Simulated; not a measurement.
One element of this relaxed crystal is hidden as X:

```
cell (Å)
  3.305 0.000 0.000
  0.000 3.305 0.000
  0.000 0.000 3.305
  Zr 0.5000 0.5000 0.5000
  X 0.0000 0.0000 0.0000
```

All-electron LAPW under PBE, scalar-relativistic and without spin polarisation, finds it within 0.01 GPa of zero pressure, with a formation energy of -0.78 eV/atom from the elements, no gap. The structure needn't be the ground state.

Problem. Which element is X?

Solution. Ir, which makes the crystal ZrIr. This is the case that was computed; others weren't tested.

Of two timed runs behind this (inputs of 2 atoms), the shorter took 2.1 s of wall time and the longer 15 s, on one thread of AMD EPYC 9R45 (Zen 5). The hosts were shared, so the times are rough. The program was a development build.
